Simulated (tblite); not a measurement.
# How the settings of tblite move a run on HfSeS

Simulated with tblite 0.8.0. This is a test of settings. The cell was built from a prototype and was relaxed with r2SCAN in plane waves (unnamed code). It may be hypothetical. It is a single sheet, repeated along a and b, with vacuum along c. All runs are without spin polarisation.

The sheet's in-plane cell has a = 3.710 Å, b = 3.710 Å (γ = 120.0°), and its outermost atoms lie 2.98 Å apart along the normal. Hf is surrounded by 3 S at 2.55 Å and 3 Se at 2.67 Å; S is surrounded by 3 Hf at 2.55 Å; Se is surrounded by 3 Hf at 2.67 Å.

The base run uses GFN1-xTB on a cluster of 27 atoms.

```python
import json
from ase import Atoms
from ase.build import make_supercell
from ase.units import Bohr, GPa, Hartree
from tblite.interface import Calculator

atoms = Atoms(['Hf', 'S', 'Se'],
              cell=[[3.71028077, 0.0, 0.0], [-1.85514039, 3.2131974, 0.0], [0.0, 0.0, 30.61882559]],
              scaled_positions=[[0.0, 0.0, 0.296360921], [0.333333333, 0.666666667, 0.341397861], [0.666666667, 0.333333333, 0.244051656]],
              pbc=True)
cluster = make_supercell(atoms, [[3, 0, 0], [0, 3, 0], [0, 0, 1]])
calc = Calculator('GFN1-xTB', cluster.numbers, cluster.positions / Bohr, lattice=cluster.cell[:] / Bohr, periodic=cluster.pbc)
calc.set('temperature', 0.02 / Hartree)
calc.set('max-iter', 150)
res = calc.singlepoint()
levels = res.get('orbital-energies') * Hartree
nv = round(res.get('orbital-occupations').sum() / 2)
cells = len(cluster) // len(atoms)
out = {'energy_per_cell': res.get('energy') * Hartree / cells, 'homo': levels[nv - 1], 'lumo': levels[nv],
       'stress': (-res.get('virial') * Hartree / cluster.get_volume() / GPa).tolist(), 'charges': res.get('charges')[:len(atoms)].tolist(), 'electrons': 2 * nv / cells}
json.dump(out, open('results.json', 'w'))
for key, value in out.items():
    print(key, value)
```

Command: `python run.py`. It took 1.1 s on 1 thread of Arm Neoverse V1 (shared host), peak memory 0.1 GiB.

It converged with a gap of 0.93 eV. xTB was fitted to molecules, so gaps, charges and pressures of solids can be far off.

Each further run moved one setting: mixer-damping (damping of the charge mixer); temperature (electronic temperature in eV); max-iter (limit on cycles); cluster (size of the cluster in conventional cells). Changes are from the base run, which isn't itself converged in every setting; energies of another Hamiltonian, functional, basis or charge aren't compared, and those at a high electronic temperature are mostly its entropy term.

| setting | how it ended | gap change (eV) | energy change (meV/atom) | pressure change (GPa) | time (s) |
| --- | --- | --- | --- | --- | --- |
| mixer-damping = 0.1 | converged | 0.00 | 0.0 | – | 1.3 |
| temperature = 0.1 | converged | 0.01 | -0.6 | – | 1.1 |
| temperature = 0.3 | converged | 0.24 | -51.4 | – | 1.1 |
| max-iter = 2 (poor on purpose) | not converged | – | – | – | 1.1 |
| cluster = 1x1x1 (poor on purpose) | converged | -0.03 | 2690.1 | – | 0.79 |
| cluster = 4x4x1 | converged | -0.01 | -32.6 | – | 1.9 |

mixer-damping = 0.1 changes nothing that matters here. temperature = 0.1 changes nothing that matters here. With max-iter = 2 the cycle ended unconverged.

The end of the log, shortened, for max-iter = 2:

```
------------------------------------------------------------
  cycle        total energy    energy error   density error
------------------------------------------------------------
      1     -68.59332182246  -6.8641662E+01   1.1388663E+00
      2     -67.36555261440   1.2277692E+00   9.5173062E-01
------------------------------------------------------------
 total:                                   0.327 sec
tblite.exceptions.TBLiteRuntimeError: SCF not converged in 2 cycles
```

No spin-orbit coupling is included; it can move band edges with weight on the heavy atoms by tenths of an eV.
